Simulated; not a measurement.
The cell is a computed one, relaxed with DFT PBE, scalar-relativistic, plane waves, PAW, from a structure search; it needn't be the ground state.

```
CELL_PARAMETERS angstrom
0.00000 2.82317 2.82317
2.82317 0.00000 2.82317
2.82317 2.82317 0.00000
ATOMIC_POSITIONS crystal
Yb 0.00000 0.00000 0.00000
F 0.25000 0.25000 0.25000
F 0.75000 0.75000 0.75000
```

Kinematic powder pattern with Cu Kα radiation (1.5418 Å), neutral-atom form factors and the Lorentz–polarisation factor, no thermal motion; peaks from 8° to 90° over 1 % of the strongest.

**Question.** What powder pattern does it give?

**Answer.** The strongest line lies at 27.36°.

```
2θ (°)  d (Å)  I (%)
 27.36  3.260    100
 31.69  2.823     30
 45.43  1.996     57
 53.85  1.702     47
 56.45  1.630    8.7
 66.20  1.412    8.8
 73.05  1.295     19
 75.27  1.263     12
 83.96  1.153     18
```

One of the runs behind this, the PBE cell relaxation (3 atoms in its input), took 74 s of wall time on one thread of Arm Neoverse V1, with a peak memory of 0.42 GiB. The host was shared with other jobs. The program was a development build.
